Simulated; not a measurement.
# SrCu2As2 (I4/mmm): magnetic orders compared

Which of a few magnetic orders of SrCu2As2 (I4/mmm) is lowest at one geometry?

Computed with an electronic-structure code (DFT LDA, scalar-relativistic, plane waves, PAW, unless a step's input says otherwise).

### 1 Starting point

The structure is tetragonal, space group I4/mmm (No. 139). The conventional cell has a = 4.078 Å, b = 4.078 Å, c = 10.703 Å, α = 90.00°, β = 90.00°, γ = 90.00°. Sr (site symmetry 4/mmm) is surrounded by 8 As at 3.20 Å and 8 Cu at 3.36 Å. Around Cu (site symmetry -4m2) lie 4 As at 2.41 Å. Around As (site symmetry 4mm) lie 4 Cu at 2.41 Å and 1 As at 2.77 Å and 4 Sr at 3.20 Å.

Coordinates:

```xyz
5
Lattice="-2.0392 2.0392 5.3517 2.0392 -2.0392 5.3517 2.0392 2.0392 -5.3517" Properties=species:S:1:pos:R:3 pbc="T T T"
Sr    0.0000    0.0000    0.0000
Cu    0.0000    2.0392    2.6758
Cu    2.0392    0.0000    2.6758
As    0.0000    0.0000    3.9685
As    0.0000    0.0000    6.7348
```

This cell comes from an earlier session at LDA: 17.803 Å³/atom at -0.02 GPa, on a 14×14×14 mesh.

### 2 Antiferromagnetic, in the cell as typed

input.yaml

```yaml
crystal:
  lattice:
    - [-2.0391646558, 2.0391646558, 5.3516804446]
    - [2.0391646558, -2.0391646558, 5.3516804446]
    - [2.0391646558, 2.0391646558, -5.3516804446]
  atoms:
    - { symbol: Sr, position: [0.0, 0.0, 0.0] }
    - { symbol: Cu, position: [0.75, 0.25, 0.5], spin: 1.0 }
    - { symbol: Cu, position: [0.25, 0.75, 0.5], spin: -1.0 }
    - { symbol: As, position: [0.3707743296, 0.3707743296, 0.0] }
    - { symbol: As, position: [0.6292256704, 0.6292256704, 0.0] }
basis:
  ecutwfc: 420
  ecutrho_ratio: 4
kpoints:
  mp_grid: { grid: [14, 14, 14] }
hamiltonian:
  xc: lda
scf:
  occupations: { method: gaussian, width: 0.05 }
  lower_state_search: "off"
output:
  forces: true
  stress: true
  eigenvalues: true
  populations: true
magnetization:
  spin_polarized: true
```

Command:

```
$ dft run input.yaml --threads 4 --pin off --max-ram 10240MiB --backend cpu --events-out ev --progress --plain --runs-dir out
```

What it wrote, shortened:

```text
Warning: RAYON_NUM_THREADS=4 ignored (pool sized by the plan → 4); use --threads N
[...]
Pseudopotentials: kind: paw
Pseudopotential: Sr, paw, valence charge 10, recommended cutoff 420 eV (normal), Sr.paw
Pseudopotential: Cu, paw, valence charge 19, recommended cutoff 420 eV (normal), Cu.paw
Pseudopotential: As, paw, valence charge 15, recommended cutoff 420 eV (normal), As.paw
Functional definition: SPW92
[...]
Crystal: 5 atoms, lattice volume = 89.013 Å³
Basis set: ecut = 420 eV, 1717 PW (Γ), FFT grids on a1+a3, a2+a3, a3
Bands: 48, of which v1, the nominal top of the filled ones, is band 39 counted from 1 (38 counted from 0)
Symmetry: 8 space group operations
Space group: I-4m2 (ITA 119), of the structure as read, at distance tolerance 4.5e-5 Å
Magnetic group: BNS 139.538 (UNI 1198), of the structure as read, at distance tolerance 4.5e-5 Å
k-points: 244 of 2744 (time reversal used)
[...]
Starting moments: Σ|m| = 2 μB on 2 of 5 sites
Starting magnetic order: antiferromagnet; an inversion exchanges its spin sublattices: spin-degenerate at every k-point
[...]
SCF iter   1: F=—  HF=-26119.779593 eV  |F-HF|=—  |Δ(HF+E_count)|=         —  Δρ=2.60e-1 (↑2.60e-1 ↓2.60e-1)  dr2=2.19e2  dr2_m=1.19e-1  M=0.000 μB ∫|m|=1.683 μB  β_m=0.30  ethr=3.10e-3  ⟨swp⟩=8.1  Hψ=105995  notcnv=0  defer=42
[...]
spin=Collinear: Kerker preconditioning applied to the charge; magnetization (m = ρ↑ − ρ↓) channel mixes plain (no charge-response kernel on spin).
[...]
WARN: the starting moments were not kept: the SCF closed with an absolute magnetisation of 1.0e-6 μB, where they sum to 2 μB in size (2 sites). That is at most 0.1 of that sum. Measured as dr2_m measures the in/out step, that magnetisation stands 4.0e-13 eV from none, at or under the [...]
SCF converged after 17 iterations
Magnetization: -0.0000 μB (39.0000 up, 39.0000 down)
Absolute magnetization: 0.0000 μB (∫|ρ↑−ρ↓|, with the PAW one-centre terms)
Spin contamination: 0.0000 ħ² per cell (⟨S²⟩ above its minimum at these occupations)
Per-site moments (μB) at R_I (Å): [(3.1090429701495613e-9, 1.319322172617077), (3.0926694129781936e-7, 0.9959328041805214), (-3.152596836657973e-7, 0.9959328041805214), (-1.2175018731276003e-9, 0.9959328041805214), (-1.2175014909074411e-9, 0.9959328041805214)]
Free energy (F): -26105.869679 eV
[...]
E sigma→0 (E₀):  -26105.868377 eV
Entropy (-TS):   -0.002605 eV (-0.521 meV/atom)
Fermi energy:    13.012665 eV
[...]
--- Forces (eV/Å), atoms counted from 1 ---
  atom   1  Sr    -0.00000000     0.00000000     0.00000000
  atom   2  Cu    -0.00000000     0.00000000     0.00000000
  atom   3  Cu     0.00000000     0.00000000     0.00000000
  atom   4  As    -0.00000000     0.00000000     0.00219272
  atom   5  As     0.00000000     0.00000000    -0.00219272
[...]
--- Stress (GPa, compression-positive) ---
       -0.032582       0.000000      -0.000000
        0.000000      -0.032582       0.000000
       -0.000000       0.000000      -0.008833
  P = ⅓ Tr σ = -0.0247 GPa (-0.247 kbar)
--- Band table (eV; the first three rows and the last of 488) ---
[...]
--- Löwdin populations: 5 sites ---
  site symbol       q [e]    m [muB]
     0     Sr      8.3820     0.0000
     1     Cu     18.4370     0.0000
     2     Cu     18.4370    -0.0000
     3     As     15.9993    -0.0000
     4     As     15.9993    -0.0000
  spilling = 0.009556 (of n_electrons = 78.000000)
```

Run time: 2.4 min. Hardware: 4 threads of Arm Neoverse V1, shared host; peak memory 1.5 GiB.

Read off: volume 17.803 Å³/atom, pressure -0.02 GPa, no gap, no moment left.

In this order, neighbours among magnetic atoms: 0 of 4 parallel, 4 of 4 parallel (shell by shell, nearest first).

### 3 Ferromagnetic, larger cell

input.yaml

```yaml
crystal:
  lattice:
    - [4.0783293115, 0.0, 0.0]
    - [0.0, 4.0783293115, 0.0]
    - [0.0, 0.0, 10.7033608891]
  atoms:
    - { symbol: Sr, position: [0.0, 0.0, 0.0] }
    - { symbol: Cu, position: [0.0, 0.5, 0.25], spin: 1.0 }
    - { symbol: Cu, position: [0.5, 0.0, 0.25], spin: 1.0 }
    - { symbol: As, position: [0.0, 0.0, 0.3707743296] }
    - { symbol: As, position: [0.0, 0.0, 0.6292256704] }
    - { symbol: Sr, position: [0.5, 0.5, 0.5] }
    - { symbol: Cu, position: [0.5, 1.0, 0.75], spin: 1.0 }
    - { symbol: Cu, position: [1.0, 0.5, 0.75], spin: 1.0 }
    - { symbol: As, position: [0.5, 0.5, 0.8707743296] }
    - { symbol: As, position: [0.5, 0.5, 1.1292256704] }
basis:
  ecutwfc: 420
  ecutrho_ratio: 4
kpoints:
  mp_grid: { grid: [8, 8, 4] }
hamiltonian:
  xc: lda
scf:
  occupations: { method: gaussian, width: 0.05 }
  lower_state_search: "off"
output:
  forces: true
  stress: true
  eigenvalues: true
  populations: true
magnetization:
  spin_polarized: true
```

Command:

```
$ dft run input.yaml --threads 4 --pin off --max-ram 10240MiB --backend cpu --events-out ev --progress --plain --runs-dir out
```

What it wrote, shortened:

```text
Warning: RAYON_NUM_THREADS=4 ignored (pool sized by the plan → 4); use --threads N
[...]
[... 5 set-up lines as earlier in the session ...]
[...]
Crystal: 10 atoms, lattice volume = 178.027 Å³
Basis set: ecut = 420 eV, 3499 PW (Γ)
Bands: 96, of which v1, the nominal top of the filled ones, is band 78 counted from 1 (77 counted from 0)
Symmetry: 32 space group operations
Space group: I4/mmm (ITA 139), of the structure as read, at distance tolerance 5.6e-5 Å
Magnetic group: BNS 139.531 (UNI 1191), of the structure as read, at distance tolerance 5.6e-5 Å
k-points: 45 of 256
[...]
Starting moments: Σ|m| = 4 μB on 4 of 10 sites
[...]
WARN: the starting moments were not kept: the SCF closed with an absolute magnetisation of 1.5e-5 μB, where they sum to 4 μB in size (4 sites). That is at most 0.1 of that sum. Measured as dr2_m measures the in/out step, that magnetisation stands 1.3e-11 eV from none, at or under the [...]
  atom   1  Sr    -0.00000000    -0.00000000    -0.00000000
  atom   2  Cu     0.00000000    -0.00000000    -0.00000000
  atom   3  Cu    -0.00000000     0.00000000     0.00000000
  atom   4  As     0.00000000     0.00000000     0.04981372
  atom   5  As    -0.00000000     0.00000000    -0.04981372
  atom   6  Sr    -0.00000000    -0.00000000    -0.00000000
  atom   7  Cu     0.00000000    -0.00000000     0.00000000
  atom   8  Cu    -0.00000000     0.00000000    -0.00000000
[...]
--- Stress (GPa, compression-positive) ---
       -0.101995       0.000000       0.000000
        0.000000      -0.101995       0.000000
        0.000000       0.000000       0.323705
  P = ⅓ Tr σ = 0.0399 GPa (0.399 kbar)
--- Band table (eV; the first three rows and the last of 90) ---
[...]
--- Löwdin populations: 10 sites ---
  site symbol       q [e]    m [muB]
     0     Sr      8.3822     0.0000
     1     Cu     18.4397     0.0000
     2     Cu     18.4397     0.0000
     3     As     15.9971    -0.0000
     4     As     15.9971    -0.0000
     5     Sr      8.3822     0.0000
     6     Cu     18.4397     0.0000
     7     Cu     18.4397     0.0000
     8     As     15.9971    -0.0000
     9     As     15.9971    -0.0000
  spilling = 0.009540 (of n_electrons = 156.000000)
```

It took 59 s on 4 threads of Arm Neoverse V1, shared host; peak memory 1.3 GiB.

This gives: volume 17.803 Å³/atom, pressure 0.04 GPa, metallic, no moment left.

### 4 Antiferromagnetic, propagation vector (1, 1, 1)

input.yaml, as its differences from that of step 3:

```diff
@@ -8,3 +8,3 @@
     - { symbol: Cu, position: [0.0, 0.5, 0.25], spin: 1.0 }
-    - { symbol: Cu, position: [0.5, 0.0, 0.25], spin: 1.0 }
+    - { symbol: Cu, position: [0.5, 0.0, 0.25], spin: -1.0 }
     - { symbol: As, position: [0.0, 0.0, 0.3707743296] }
@@ -12,3 +12,3 @@
     - { symbol: Sr, position: [0.5, 0.5, 0.5] }
-    - { symbol: Cu, position: [0.5, 1.0, 0.75], spin: 1.0 }
+    - { symbol: Cu, position: [0.5, 1.0, 0.75], spin: -1.0 }
     - { symbol: Cu, position: [1.0, 0.5, 0.75], spin: 1.0 }
```

Command:

```
$ dft run input.yaml --threads 4 --pin off --max-ram 10240MiB --backend cpu --events-out ev --progress --plain --runs-dir out
```

What it wrote, shortened:

```text
Warning: RAYON_NUM_THREADS=4 ignored (pool sized by the plan → 4); use --threads N
[...]
[... 5 set-up lines as earlier in the session ...]
[...]
Crystal: 10 atoms, lattice volume = 178.027 Å³
Basis set: ecut = 420 eV, 3499 PW (Γ)
Bands: 96, of which v1, the nominal top of the filled ones, is band 78 counted from 1 (77 counted from 0)
Symmetry: 16 space group operations
Space group: P42/mmc (ITA 131), of the structure as read, at distance tolerance 5.6e-5 Å
Magnetic group: BNS 131.446 (UNI 1106), of the structure as read, at distance tolerance 5.6e-5 Å
k-points: 45 of 256
[...]
Starting moments: Σ|m| = 4 μB on 4 of 10 sites
Starting magnetic order: antiferromagnet; a translation exchanges its spin sublattices: spin-degenerate at every k-point
[...]
WARN: the starting moments were not kept: the SCF closed with an absolute magnetisation of 5.5e-6 μB, where they sum to 4 μB in size (4 sites). That is at most 0.1 of that sum. Measured as dr2_m measures the in/out step, that magnetisation stands 8.1e-13 eV from none, at or under the [...]
  atom   1  Sr    -0.00000000    -0.00000000     0.00000000
  atom   2  Cu     0.00000000     0.00000000     0.00000000
  atom   3  Cu    -0.00000000     0.00000000    -0.00000000
  atom   4  As     0.00000000     0.00000000     0.04981762
  atom   5  As    -0.00000000     0.00000000    -0.04981762
  atom   6  Sr     0.00000000     0.00000000    -0.00000000
  atom   7  Cu     0.00000000     0.00000000     0.00000000
  atom   8  Cu    -0.00000000     0.00000000    -0.00000000
[...]
--- Stress (GPa, compression-positive) ---
       -0.101981       0.000000       0.000000
        0.000000      -0.101981       0.000000
        0.000000       0.000000       0.323702
  P = ⅓ Tr σ = 0.0399 GPa (0.399 kbar)
--- Band table (eV; the first three rows and the last of 90) ---
[...]
--- Löwdin populations: 10 sites ---
  site symbol       q [e]    m [muB]
     0     Sr      8.3822     0.0000
     1     Cu     18.4397     0.0000
     2     Cu     18.4397    -0.0000
     3     As     15.9971    -0.0000
     4     As     15.9971    -0.0000
     5     Sr      8.3822     0.0000
     6     Cu     18.4397    -0.0000
     7     Cu     18.4397     0.0000
     8     As     15.9971    -0.0000
     9     As     15.9971    -0.0000
  spilling = 0.009540 (of n_electrons = 156.000000)
```

Wall time 32 s (4 threads of Arm Neoverse V1, shared host); peak memory 1.2 GiB.

Read off: volume 17.803 Å³/atom, pressure 0.04 GPa, a metal on this mesh, no moment left.

In this order, neighbours among magnetic atoms: 0 of 4 parallel, 4 of 4 parallel (shell by shell, nearest first).

### 5 Antiferromagnetic, propagation vector (1, 1, 1)

input.yaml, as its differences from that of step 4:

```diff
@@ -8,3 +8,3 @@
     - { symbol: Cu, position: [0.0, 0.5, 0.25], spin: 1.0 }
-    - { symbol: Cu, position: [0.5, 0.0, 0.25], spin: -1.0 }
+    - { symbol: Cu, position: [0.5, 0.0, 0.25], spin: 1.0 }
     - { symbol: As, position: [0.0, 0.0, 0.3707743296] }
@@ -13,3 +13,3 @@
     - { symbol: Cu, position: [0.5, 1.0, 0.75], spin: -1.0 }
-    - { symbol: Cu, position: [1.0, 0.5, 0.75], spin: 1.0 }
+    - { symbol: Cu, position: [1.0, 0.5, 0.75], spin: -1.0 }
     - { symbol: As, position: [0.5, 0.5, 0.8707743296] }
```

Command:

```
$ dft run input.yaml --threads 4 --pin off --max-ram 10240MiB --backend cpu --events-out ev --progress --plain --runs-dir out
```

What it wrote, shortened:

```text
Warning: RAYON_NUM_THREADS=4 ignored (pool sized by the plan → 4); use --threads N
[...]
[... 5 set-up lines as earlier in the session ...]
[...]
Crystal: 10 atoms, lattice volume = 178.027 Å³
Basis set: ecut = 420 eV, 3499 PW (Γ)
Bands: 96, of which v1, the nominal top of the filled ones, is band 78 counted from 1 (77 counted from 0)
[... 1 set-up line as earlier in the session ...]
Space group: P4/nmm (ITA 129), of the structure as read, at distance tolerance 5.6e-5 Å
Magnetic group: BNS 129.422 (UNI 1082), of the structure as read, at distance tolerance 5.6e-5 Å
k-points: 45 of 256
[...]
Starting moments: Σ|m| = 4 μB on 4 of 10 sites
Starting magnetic order: antiferromagnet; a translation exchanges its spin sublattices: spin-degenerate at every k-point
[...]
WARN: the starting moments were not kept: the SCF closed with an absolute magnetisation of 6.1e-6 μB, where they sum to 4 μB in size (4 sites). That is at most 0.1 of that sum. Measured as dr2_m measures the in/out step, that magnetisation stands 5.5e-12 eV from none, at or under the [...]
  atom   1  Sr    -0.00000000     0.00000000    -0.00000000
  atom   2  Cu     0.00000000     0.00000000     0.00000000
  atom   3  Cu    -0.00000000     0.00000000    -0.00000000
  atom   4  As     0.00000000     0.00000000     0.04982379
  atom   5  As    -0.00000000     0.00000000    -0.04982379
  atom   6  Sr    -0.00000000     0.00000000     0.00000000
  atom   7  Cu     0.00000000     0.00000000     0.00000000
  atom   8  Cu    -0.00000000     0.00000000    -0.00000000
[...]
--- Stress (GPa, compression-positive) ---
       -0.101926       0.000000       0.000000
        0.000000      -0.101926       0.000000
        0.000000       0.000000       0.323713
  P = ⅓ Tr σ = 0.0400 GPa (0.400 kbar)
--- Band table (eV; the first three rows and the last of 90) ---
[...]
--- Löwdin populations: 10 sites ---
  site symbol       q [e]    m [muB]
     0     Sr      8.3822     0.0000
     1     Cu     18.4397     0.0000
     2     Cu     18.4397     0.0000
     3     As     15.9971     0.0000
     4     As     15.9971    -0.0000
     5     Sr      8.3822     0.0000
     6     Cu     18.4397    -0.0000
     7     Cu     18.4397    -0.0000
     8     As     15.9971    -0.0000
     9     As     15.9971     0.0000
  spilling = 0.009540 (of n_electrons = 156.000000)
```

Wall time 35 s (4 threads of Arm Neoverse V1, shared host); peak memory 1.3 GiB.

This gives: volume 17.803 Å³/atom, pressure 0.04 GPa, a metal on this mesh, no moment left.

In this order, neighbours among magnetic atoms: 4 of 4 parallel, 4 of 4 parallel (shell by shell, nearest first).

### 6 Ferromagnetic, larger cell

input.yaml

```yaml
crystal:
  lattice:
    - [-2.0391646558, 2.0391646558, -5.3516804446]
    - [-2.0391646558, 2.0391646558, 5.3516804446]
    - [4.0783293115, 4.0783293115, 0.0]
  atoms:
    - { symbol: Sr, position: [0.0, 0.0, 0.0] }
    - { symbol: Cu, position: [0.0, 0.5, 0.25], spin: 1.0 }
    - { symbol: Cu, position: [-0.5, 0.0, 0.25], spin: 1.0 }
    - { symbol: As, position: [-0.3707743296, 0.3707743296, 0.0] }
    - { symbol: As, position: [-0.6292256704, 0.6292256704, 0.0] }
    - { symbol: Sr, position: [0.5, 0.5, 0.5] }
    - { symbol: Cu, position: [0.5, 1.0, 0.75], spin: 1.0 }
    - { symbol: Cu, position: [0.0, 0.5, 0.75], spin: 1.0 }
    - { symbol: As, position: [0.1292256704, 0.8707743296, 0.5] }
    - { symbol: As, position: [-0.1292256704, 1.1292256704, 0.5] }
basis:
  ecutwfc: 420
  ecutrho_ratio: 4
kpoints:
  mp_grid: { grid: [6, 6, 6] }
hamiltonian:
  xc: lda
scf:
  occupations: { method: gaussian, width: 0.05 }
  lower_state_search: "off"
output:
  forces: true
  stress: true
  eigenvalues: true
  populations: true
magnetization:
  spin_polarized: true
```

Command:

```
$ dft run input.yaml --threads 4 --pin off --max-ram 10240MiB --backend cpu --events-out ev --progress --plain --runs-dir out
```

What it wrote, shortened:

```text
Warning: RAYON_NUM_THREADS=4 ignored (pool sized by the plan → 4); use --threads N
[...]
[... 5 set-up lines as earlier in the session ...]
[...]
Crystal: 10 atoms, lattice volume = 178.027 Å³
Basis set: ecut = 420 eV, 3463 PW (Γ)
Bands: 96, of which v1, the nominal top of the filled ones, is band 78 counted from 1 (77 counted from 0)
[... 2 set-up lines as earlier in the session ...]
Magnetic group: BNS 139.531 (UNI 1191), of the structure as read, at distance tolerance 5.6e-5 Å
k-points: 52 of 216
[...]
Starting moments: Σ|m| = 4 μB on 4 of 10 sites
[...]
WARN: the starting moments were not kept: the SCF closed with an absolute magnetisation of 7.1e-6 μB, where they sum to 4 μB in size (4 sites). That is at most 0.1 of that sum. Measured as dr2_m measures the in/out step, that magnetisation stands 6.6e-12 eV from none, at or under the [...]
  atom   1  Sr    -0.00000000    -0.00000000     0.00000000
  atom   2  Cu     0.00000000    -0.00000000     0.00000000
  atom   3  Cu     0.00000000     0.00000000    -0.00000000
  atom   4  As     0.00000000     0.00000000    -0.00532752
  atom   5  As     0.00000000    -0.00000000     0.00532752
  atom   6  Sr     0.00000000     0.00000000     0.00000000
  atom   7  Cu     0.00000000    -0.00000000     0.00000000
  atom   8  Cu     0.00000000     0.00000000    -0.00000000
[...]
--- Stress (GPa, compression-positive) ---
       -0.022261       0.021527      -0.000000
        0.021527      -0.022261      -0.000000
        0.000000       0.000000       0.013423
  P = ⅓ Tr σ = -0.0104 GPa (-0.104 kbar)
--- Band table (eV; the first three rows and the last of 104) ---
[...]
--- Löwdin populations: 10 sites ---
  site symbol       q [e]    m [muB]
     0     Sr      8.3823    -0.0000
     1     Cu     18.4367     0.0000
     2     Cu     18.4367     0.0000
     3     As     16.0004     0.0000
     4     As     16.0004     0.0000
     5     Sr      8.3823    -0.0000
     6     Cu     18.4367     0.0000
     7     Cu     18.4367     0.0000
     8     As     16.0004     0.0000
     9     As     16.0004     0.0000
  spilling = 0.009534 (of n_electrons = 156.000000)
```

Run time: 74 s. Hardware: 4 threads of Arm Neoverse V1, shared host; peak memory 1.5 GiB.

Result: volume 17.803 Å³/atom, pressure -0.01 GPa, no gap, no moment left.

### 7 Antiferromagnetic, propagation vector (1/2, 1/2, 0)

input.yaml, as its differences from that of step 6:

```diff
@@ -12,4 +12,4 @@
     - { symbol: Sr, position: [0.5, 0.5, 0.5] }
-    - { symbol: Cu, position: [0.5, 1.0, 0.75], spin: 1.0 }
-    - { symbol: Cu, position: [0.0, 0.5, 0.75], spin: 1.0 }
+    - { symbol: Cu, position: [0.5, 1.0, 0.75], spin: -1.0 }
+    - { symbol: Cu, position: [0.0, 0.5, 0.75], spin: -1.0 }
     - { symbol: As, position: [0.1292256704, 0.8707743296, 0.5] }
```

Command:

```
$ dft run input.yaml --threads 4 --pin off --max-ram 10240MiB --backend cpu --events-out ev --progress --plain --runs-dir out
```

What it wrote, shortened:

```text
Warning: RAYON_NUM_THREADS=4 ignored (pool sized by the plan → 4); use --threads N
[...]
[... 5 set-up lines as earlier in the session ...]
[...]
Crystal: 10 atoms, lattice volume = 178.027 Å³
Basis set: ecut = 420 eV, 3463 PW (Γ)
Bands: 96, of which v1, the nominal top of the filled ones, is band 78 counted from 1 (77 counted from 0)
[... 1 set-up line as earlier in the session ...]
Space group: Cmme (ITA 67), of the structure as read, at distance tolerance 5.6e-5 Å
Magnetic group: BNS 67.510 (UNI 608), of the structure as read, at distance tolerance 5.6e-5 Å
k-points: 52 of 216
[...]
Starting moments: Σ|m| = 4 μB on 4 of 10 sites
Starting magnetic order: antiferromagnet; a translation exchanges its spin sublattices: spin-degenerate at every k-point
[...]
WARN: the starting moments were not kept: the SCF closed with an absolute magnetisation of 2.6e-6 μB, where they sum to 4 μB in size (4 sites). That is at most 0.1 of that sum. Measured as dr2_m measures the in/out step, that magnetisation stands 1.0e-12 eV from none, at or under the [...]
  atom   1  Sr     0.00000067     0.00000067     0.00000000
  atom   2  Cu     0.00000000    -0.00000000     0.00000000
  atom   3  Cu     0.00000000     0.00000000     0.00000000
  atom   4  As    -0.00000036    -0.00000036    -0.00533471
  atom   5  As    -0.00000036    -0.00000036     0.00533471
  atom   6  Sr    -0.00000067    -0.00000067     0.00000000
  atom   7  Cu     0.00000000    -0.00000000     0.00000000
  atom   8  Cu     0.00000000     0.00000000     0.00000000
[...]
--- Stress (GPa, compression-positive) ---
       -0.022359       0.021524       0.000000
        0.021524      -0.022359       0.000000
       -0.000000      -0.000000       0.013412
  P = ⅓ Tr σ = -0.0104 GPa (-0.104 kbar)
--- Band table (eV; the first three rows and the last of 104) ---
[...]
--- Löwdin populations: 10 sites ---
  site symbol       q [e]    m [muB]
     0     Sr      8.3823    -0.0000
     1     Cu     18.4367     0.0000
     2     Cu     18.4367     0.0000
     3     As     16.0004    -0.0000
     4     As     16.0004    -0.0000
     5     Sr      8.3823    -0.0000
     6     Cu     18.4367    -0.0000
     7     Cu     18.4367    -0.0000
     8     As     16.0004    -0.0000
     9     As     16.0004    -0.0000
  spilling = 0.009534 (of n_electrons = 156.000000)
```

It took 75 s on 4 threads of Arm Neoverse V1, shared host; peak memory 1.5 GiB.

Read off: volume 17.803 Å³/atom, pressure -0.01 GPa, a metal on this mesh, no moment left.

In this order, neighbours among magnetic atoms: 2 of 4 parallel, 0 of 4 parallel (shell by shell, nearest first).

[end of part 1 of 2]
